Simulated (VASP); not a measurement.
# Si49H20 in VASP: notebook, part 2 of 2

VASP 6.6.1. The steps go on from the part before.

## Step 4: Single point, rev-vdW-DF2

INCAR

```
PREC = Accurate
ENCUT = 400
EDIFF = 1E-7
ISMEAR = 0
SIGMA = 0.05
LREAL = Auto
LASPH = True
NELM = 60
ALGO = Fast
ISIF = 2
LWAVE = False
LCHARG = False
GGA = MK
LUSE_VDW = True
AGGAC = 0.0
PARAM1 = 0.1234
PARAM2 = 0.711357
ZAB_VDW = -1.8867
NBANDS = 148
ISYM = 0
NCORE = 4
```

KPOINTS

```
regular mesh
0
Gamma
  1 1 1
```

POSCAR is that of step 3.

The run is started by

```sh
$ cat potpaw_PBE.64/Si/POTCAR potpaw_PBE.64/H/POTCAR > POTCAR
$ mpirun -np 8 vasp_gam > vasp.out
```

Run time: 7.3 min. Hardware: 8 MPI ranks of Intel Xeon 6975P-C (Granite Rapids), shared host; peak memory 0.84 GiB.

It converged, with:

* Free energy: -267.2079 eV
* Largest force: 0.388 eV/Å
* Band gap on the k mesh: 0.50 eV, direct

Forces in eV/Å, atoms in the order of the input:
```
Si  -0.041  0.000 -0.019
Si   0.067 -0.004 -0.038
Si  -0.012  0.000  0.062
Si   0.067  0.004 -0.037
Si  -0.040 -0.005  0.093
Si   0.027  0.000  0.059
Si  -0.041  0.005  0.091
Si   0.040  0.000  0.098
Si  -0.001 -0.034  0.054
Si  -0.015 -0.040  0.046
Si  -0.015  0.040  0.046
Si   0.006 -0.024  0.054
Si   0.017 -0.007  0.051
Si   0.017  0.007  0.052
Si   0.000  0.034  0.054
Si   0.007  0.024  0.053
Si   0.016 -0.002  0.005
Si  -0.033 -0.041  0.028
Si  -0.033  0.041  0.028
Si   0.001 -0.011  0.089
Si  -0.002  0.002  0.004
Si  -0.002 -0.001  0.004
Si   0.016  0.002  0.005
Si   0.001  0.011  0.089
Si   0.007  0.000 -0.001
Si  -0.016  0.005 -0.014
Si   0.004  0.000 -0.020
Si  -0.016 -0.005 -0.014
Si  -0.003 -0.012 -0.002
Si   0.001  0.000 -0.016
Si  -0.003  0.012 -0.002
Si   0.004  0.000 -0.024
Si   0.013  0.000 -0.021
Si   0.006 -0.004 -0.026
Si   0.006  0.000 -0.008
Si   0.006  0.004 -0.026
Si   0.017  0.004 -0.023
Si   0.014  0.000 -0.022
Si   0.017 -0.004 -0.023
Si  -0.004  0.000 -0.018
Si   0.264  0.024 -0.110
Si  -0.353 -0.020 -0.159
Si  -0.353  0.021 -0.160
Si  -0.328 -0.003 -0.130
Si   0.300  0.000 -0.166
Si   0.300  0.001 -0.165
Si   0.264 -0.023 -0.109
Si  -0.329  0.003 -0.131
Si   0.034  0.000  0.036
H   -0.325 -0.023 -0.016
H    0.306  0.024  0.059
H   -0.299  0.028  0.076
H    0.336 -0.025 -0.039
H   -0.300 -0.028  0.076
H    0.336  0.025 -0.039
H   -0.299  0.026  0.073
H    0.342 -0.030 -0.028
H   -0.338  0.008 -0.028
H    0.309 -0.016  0.056
H   -0.338 -0.008 -0.028
H    0.309  0.016  0.056
H   -0.325  0.023 -0.016
H    0.305 -0.023  0.059
H   -0.299 -0.026  0.074
H    0.342  0.030 -0.028
H    0.025  0.018  0.008
H    0.000 -0.007  0.021
H    0.034 -0.016  0.002
H   -0.020  0.000  0.044
```

Levels at points of the mesh, in eV from the valence-band top:
| k point | band 106 | band 107 | band 108 | band 109 | band 110 | band 111 |
| --- | --- | --- | --- | --- | --- | --- |
| (0.00, 0.00, 0.00) | -0.28 | -0.14 | 0.00 | 0.50 | 1.11 | 1.22 |

Caveat: the PAW data sets were made with another functional, which shifts forces and pressure a little.

## Step 5: Single point, LDA

INCAR, as its differences from that of step 4:

```diff
@@ -12,8 +12,3 @@
 LCHARG = False
-GGA = MK
-LUSE_VDW = True
-AGGAC = 0.0
-PARAM1 = 0.1234
-PARAM2 = 0.711357
-ZAB_VDW = -1.8867
+GGA = CA
 NBANDS = 148
```

KPOINTS is that of step 4.

POSCAR is that of step 4.

Potentials or basis: VASP PAW LDA potentials, release 64 (Si, H).

The run is started by

```sh
$ cat potpaw_LDA.64/Si/POTCAR potpaw_LDA.64/H/POTCAR > POTCAR
$ mpirun -np 8 vasp_gam > vasp.out
```

OUTCAR:

```text
PREC = Accurate
   ENCUT = 400
   EDIFF = 1E-7
   ISMEAR = 0
   LREAL = Auto
   LASPH = True
   NELM = 60
   ISIF = 2
   GGA = CA
   ISYM = 0

 ion  position               nearest neighbor table
   1  0.685  0.315  0.410-   9 2.34  15 2.34   8 2.35  24 3.13  20 3.13
   2  0.814  0.682  0.410-  16 2.33  10 2.33   5 2.33  24 3.09
   3  0.049  0.951  0.429-  69 1.50  11 2.35  10 2.35   6 2.40
   4  0.318  0.186  0.410-  12 2.33  11 2.33   7 2.33  20 3.09
   5  0.963  0.540  0.438-   2 2.33   9 2.37  13 2.38
   6  0.206  0.794  0.427-  49 2.35  13 2.36  14 2.36   3 2.40
   7  0.460  0.037  0.438-   4 2.33  15 2.37  14 2.38
   8  0.539  0.461  0.440-   1 2.35  12 2.37  16 2.37
   9  0.874  0.390  0.377-   1 2.34   5 2.37  17 2.37  24 2.37
  10  0.883  0.872  0.376-   2 2.33   3 2.35  23 2.37  18 2.38
  11  0.128  0.117  0.376-   4 2.33   3 2.35  17 2.37  19 2.38
  12  0.388  0.377  0.378-   4 2.33   8 2.37  21 2.38  20 2.38
  13  0.113  0.630  0.377-  18 2.33   6 2.36  21 2.37   5 2.38
  14  0.370  0.887  0.377-  19 2.33   6 2.36  22 2.37   7 2.38
  15  0.610  0.126  0.377-   1 2.34   7 2.37  23 2.37  20 2.37
  16  0.623  0.612  0.378-   2 2.33   8 2.37  22 2.38  24 2.38
[... 320 lines left out ...]
  band No.  band energies     occupation
      1     -12.6898      2.00000
      2     -11.8431      2.00000
      3     -11.8424      2.00000
      4     -11.7966      2.00000
      5     -11.4063      2.00000
      6     -11.3996      2.00000
[... 112 lines left out ...]
    119       0.8443      0.00000
    120       0.8867      0.00000
 [bands above 120 left out]

------------------------ aborting loop because EDIFF is reached ----------------------------------------

  FORCE on cell =-STRESS in cart. coord.  units (eV):
  Direction    XX          YY          ZZ          XY          YZ          ZX
  --------------------------------------------------------------------------------------
  -------------------------------------------------------------------------------------
  Total        7.6782511     -4.4641951    -11.0606613      0.0004520     -0.0220534      0.5780564
  in kB        4.4506616     -2.5876493     -6.4112594      0.0002620     -0.0127832      0.3350676
  external PRESSURE =      -1.5160824 kB  Pullay stress =       0.0000000 kB

 VOLUME and BASIS-vectors are now :
 -----------------------------------------------------------------------------
  energy-cutoff  :      400.00
  volume of cell :     2764.07
      direct lattice vectors                 reciprocal lattice vectors
     7.680593857  7.680593857  0.000000000     0.065099133  0.065099133  0.000000000
    -7.680593857  7.680593857  0.000000000    -0.065099133  0.065099133  0.000000000
     0.000000000  0.000000000 23.427650000     0.000000000  0.000000000  0.042684606

 POSITION                                       TOTAL-FORCE (eV/Angst)
 -----------------------------------------------------------------------------------
      2.84197      7.68098      9.60349        -0.184360      0.000377     -0.221764
      1.01214     11.49321      9.60155         0.211182     -0.008238     -0.254937
     -6.92158      7.68130     10.03893         0.105743     -0.000167     -0.169595
      1.01192      3.86846      9.60126         0.210835      0.008313     -0.254690
      3.24825     11.54648     10.27069        -0.172106      0.011281     -0.230376
     -4.52027      7.68016     10.01295        -0.025890     -0.000335      0.046506
[... 61 lines left out ...]
     -2.83733      6.52209     12.45391         0.033486     -0.033501     -0.013083
     -7.48984      7.68115     11.42822         0.000655     -0.000290      0.020082
 -----------------------------------------------------------------------------------
    total drift:                                0.000497      0.000193     -0.038175

  FREE ENERGIE OF THE ION-ELECTRON SYSTEM (eV)
  ---------------------------------------------------
  free  energy   TOTEN  =      -346.2676309766 eV

  energy  without entropy=     -346.2676309766  energy(sigma->0) =     -346.26763098
```

stdout:

```text
POSCAR found type information on POSCAR SiH
 POSCAR found :  2 types and      69 ions
 scaLAPACK will be used
 LDA part: xc-table for (Slater(with rela. corr.)+CA(PZ))
 , standard interpolation
 POSCAR, INCAR and KPOINTS ok, starting setup
 FFT: planning ... GRIDC
 FFT: planning ... GRID_SOFT
 FFT: planning ... GRID
 WAVECAR not read
 entering main loop
```

Wall time 75 s (8 MPI ranks of Intel Xeon 6975P-C (Granite Rapids), shared host); peak memory 0.28 GiB.

Results:

```
Free energy            : -346.2676 eV
Largest force          : 0.386 eV/Å
Band gap on the k mesh : 0.45 eV, direct
```

Forces on the atoms (eV/Å):
```
Si  -0.184  0.000 -0.222
Si   0.211 -0.008 -0.255
Si   0.106  0.000 -0.170
Si   0.211  0.008 -0.255
Si  -0.172  0.011 -0.230
Si  -0.026  0.000  0.047
Si  -0.172 -0.013 -0.229
Si   0.153 -0.001 -0.245
Si  -0.115 -0.016  0.023
Si   0.099 -0.040  0.001
Si   0.099  0.040  0.002
Si   0.123 -0.015  0.021
Si  -0.076 -0.024  0.045
Si  -0.076  0.024  0.045
Si  -0.114  0.016  0.023
Si   0.123  0.015  0.021
Si   0.018  0.000 -0.013
Si  -0.038 -0.057  0.081
Si  -0.038  0.058  0.082
Si   0.002 -0.018  0.159
Si  -0.005  0.009 -0.013
Si  -0.005 -0.009 -0.013
Si   0.017  0.001 -0.013
Si   0.002  0.018  0.159
Si   0.010  0.000 -0.003
Si  -0.010  0.008 -0.005
Si   0.010  0.000 -0.013
Si  -0.010 -0.008 -0.005
Si  -0.009 -0.021 -0.003
Si   0.006  0.000 -0.017
Si  -0.009  0.020 -0.003
Si   0.001  0.000 -0.015
Si   0.000  0.000 -0.042
Si   0.021 -0.003 -0.049
Si   0.021  0.000 -0.032
Si   0.021  0.003 -0.049
Si  -0.002  0.006 -0.042
Si  -0.004  0.000 -0.044
Si  -0.002 -0.006 -0.042
Si   0.013  0.000 -0.038
Si   0.258  0.021  0.220
Si  -0.345 -0.022  0.171
Si  -0.345  0.023  0.171
Si  -0.320 -0.005  0.200
Si   0.293  0.003  0.166
Si   0.293 -0.002  0.166
Si   0.257 -0.021  0.221
Si  -0.321  0.004  0.199
Si  -0.073 -0.002 -0.198
H   -0.125 -0.023 -0.033
H    0.109  0.022  0.040
H   -0.104  0.027  0.055
H    0.137 -0.024 -0.053
H   -0.104 -0.027  0.055
H    0.137  0.024 -0.053
H   -0.103  0.024  0.052
H    0.143 -0.029 -0.042
H   -0.140  0.009 -0.044
H    0.114 -0.015  0.036
H   -0.139 -0.009 -0.044
H    0.114  0.015  0.036
H   -0.125  0.023 -0.033
H    0.109 -0.022  0.040
H   -0.103 -0.024  0.052
H    0.143  0.029 -0.043
H    0.020  0.042 -0.008
H   -0.013 -0.007  0.015
H    0.033 -0.034 -0.013
H    0.001  0.000  0.020
```

Levels at points of the mesh, in eV from the valence-band top:
```csv
k point,band 106,band 107,band 108,band 109,band 110,band 111
"(0.00, 0.00, 0.00)",-0.27,-0.15,0.00,0.45,1.08,1.12
```

## Step 6: The runs side by side

| level | potentials or basis | gap on the mesh (eV) | largest force (eV/Å) |
| --- | --- | --- | --- |
| RPBE+D3(BJ) | VASP PAW PBE potentials, release 64 (Si, H) | 0.53 | 0.47 |
| optB86b-vdW | VASP PAW PBE potentials, release 64 (Si, H) | 0.51 | 0.38 |
| rev-vdW-DF2 | VASP PAW PBE potentials, release 64 (Si, H) | 0.50 | 0.39 |
| LDA | VASP PAW LDA potentials, release 64 (Si, H) | 0.45 | 0.39 |

Alike in all rows: task single point; no spin polarisation; cell as given; k mesh 1 × 1 × 1; cutoff (eV) 400; smearing gaussian 0.05 eV.

Caveats: the PAW data sets were made with another functional, which shifts forces and pressure a little (some runs).

Absolute energies hang on the potentials; compare differences alone.
